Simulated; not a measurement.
Input

```yaml
crystal:
  lattice:
    - [-2.0841350975, 1.7176546221, 1.5340528328]
    - [1.7176546221, -2.0841350975, 1.5340528328]
    - [3.8909634651, 3.8909634651, -2.2052624947]
  atoms:
    - { symbol: Li, position: [0.9570948851, 0.0429051149, 0.0] }
    - { symbol: Li, position: [0.7929051149, 0.2070948851, 0.5] }
hamiltonian:
  xc: revpbe
  pseudopotentials:
    kind: paw
    paw:
      Li: "pseudopotentials/Li.paw"
basis:
  ecutwfc: 420
  fft_grid_basis: typed
kpoints:
  mp_grid: { grid: [22, 22, 10], shift: [0, 0, 0] }
magnetization:
  spin_polarized: false
scf:
  occupations: { method: fermi_dirac, width: 0.1 }
output:
  write_density: true
  write_potential: true
  elf: true
  volumetric_format: npy
```

Output

```
Engine: dft, x86_64-unknown-linux-gnu
Pseudopotentials: kind: paw
Pseudopotential: Li, paw, valence charge 3, recommended cutoff 420 eV (normal) 
Functional definition: revPBE
  parameter kappa = 1.245
  parameter beta = 0.06672455060314922
  exchange = pbe_x(kappa = kappa, mu = beta*pi^2/3)
  correlation = pbe_c(beta = beta)
Crystal: 2 atoms, lattice volume = 42.313 Å³
Basis set: ecut = 420 eV, 833 PW (Γ)
Bands: 7, of which v1, the nominal top of the filled ones, is band 3 counted from 1 (2 counted from 0)
Symmetry: 4 space group operations
Space group: C2/c (ITA 15), of the structure as read, at distance tolerance 3.5e-5 Å
k-points: 1278 of 4840
Non-local potential: Li, projectors of the file, l = 0: 3, l = 1: 2, l = 2: 1
PAW form: soft (Blöchl's): semilocal exchange-correlation on the pseudo side does not see the compensation charge
PAW one-centre angular grid: Li, 110 points (default); XC on 64 Gauss nodes
Initial density: superposition of atomic densities (neutral atoms: chi_scale 0, normalization atom), corrected by the library's trained network
Initial wavefunctions: pseudopotential atomic-orbital guess
Functional: x = revpbe(κ = 1.245, μ = 0.2195149727645171), c = pbe(β = 0.06672455060314922)
SCF iter   1: F=—  HF=-410.536688 eV  |F-HF|=—  |Δ(HF+E_count)|=         —  Δρ=1.15e-3  dr2=2.03e-4  ethr=1.77e-3  ⟨swp⟩=4.0  Hψ=60778  notcnv=0
SCF iter   2: F=—  HF=-410.536275 eV  |F-HF|=—  |Δ(HF+E_count)|=   4.13e-4  Δρ=5.64e-4  dr2=6.48e-5  ethr=3.38e-6  ⟨swp⟩=2.1  Hψ=22508  notcnv=0
SCF iter   3: F=—  HF=-410.536234 eV  |F-HF|=—  |Δ(HF+E_count)|=   4.09e-5  Δρ=7.80e-5  dr2=2.63e-6  ethr=1.08e-6  ⟨swp⟩=2.3  Hψ=12154  notcnv=0
iter 4 did not close the SCF: its close was put off for the readings that it lacked (scf_convergence_deferred on its scf_iter line)
SCF iter   4: F=-410.536236 eV  HF=-410.536236 eV  |F-HF|=3.71e-10  |Δ(HF+E_count)|=   1.66e-6  Δρ=1.31e-6  dr2=3.86e-10  ethr=4.39e-8  ⟨swp⟩=1.4  Hψ=9805  notcnv=0
iter 5 did not close the SCF: its close was put off for the readings that it lacked (scf_convergence_deferred on its scf_iter line)
SCF iter   5: F=-410.536236 eV  HF=-410.536236 eV  |F-HF|=4.45e-11  |Δ(HF+E_count)|=  4.38e-10  Δρ=3.13e-7  dr2=2.89e-11  ethr=6.43e-12  ⟨swp⟩=2.0  Hψ=13342  notcnv=0
SCF iter   6: F=-410.536236 eV  HF=-410.536236 eV  |F-HF|=1.14e-13  |Δ(HF+E_count)|=  4.80e-11  Δρ=7.37e-9  dr2=1.38e-14  ethr=1.00e-12  ⟨swp⟩=1.0  Hψ=23111  notcnv=0
SCF 1 converged in 6 iterations: F = -410.536236 eV  dr2 = 1.38e-14
SCF converged after 6 iterations
Free energy (F): -410.536236 eV
Harris-Foulkes:  -410.536236 eV  (|F-HF|=1.14e-13)
Internal energy: -410.504395 eV  (E = F + TS)
E sigma→0 (E₀):  -410.520316 eV
Entropy (-TS):   -0.031841 eV (-15.920 meV/atom)
Fermi energy:    0.956333 eV
--- Per-component energies (eV) ---
  E_band       = -183.825375
  E_kinetic    = 42.141992
  E_local      = -267.075942  (includes V_loc(G=0)·N_el)
  E_nonlocal   = -66.587699
  E_hartree    = 79.412632
  E_xc         = -20.155574
  E_vxc        = -25.777374  (∫ρ·V_xc dr)
  E_paw        = -42.907660  (= ΣΔE_a)
  E_vpaw       = -25.351638  (= ΣTr[D̂ρ^β])
  E_aug_tail   = 0.000023  (compensation charges beyond the density's cutoff)
  E_ewald      = -135.332167
  E_smearing   = -0.031841  (= −TS)
  E_closure    = 0.000000  (closes the sum)
  Σ components = -410.536236   (vs F -410.536236, Δ=0.00e0)
--- Band table (eV; the first three rows and the last of 1278) ---
  k-point 0: bands = ["-45.7662", "-45.7513", "-2.5770", "0.9884", "3.7568", "13.1193", "13.1832"]
  k-point 1: bands = ["-45.7659", "-45.7517", "-2.5324", "0.7247", "4.1255", "13.1632", "13.2264"]
  k-point 2: bands = ["-45.7648", "-45.7527", "-2.3986", "0.1700", "4.9944", "13.2921", "13.3079"]
  k-point 1277: bands = ["-45.7491", "-45.7491", "1.6621", "1.6621", "4.3059", "4.3059", "10.5331"]
```

Command:

```sh
dft run input.yaml --threads 2 --pin off --max-ram 5120MiB --backend cpu --events-out ev --progress --plain --runs-dir out
```

On 2 threads of Intel(R) Xeon(R) 6975P-C (Granite Rapids) (shared host) this took about 5.7 s of wall time and 11 s of CPU time.
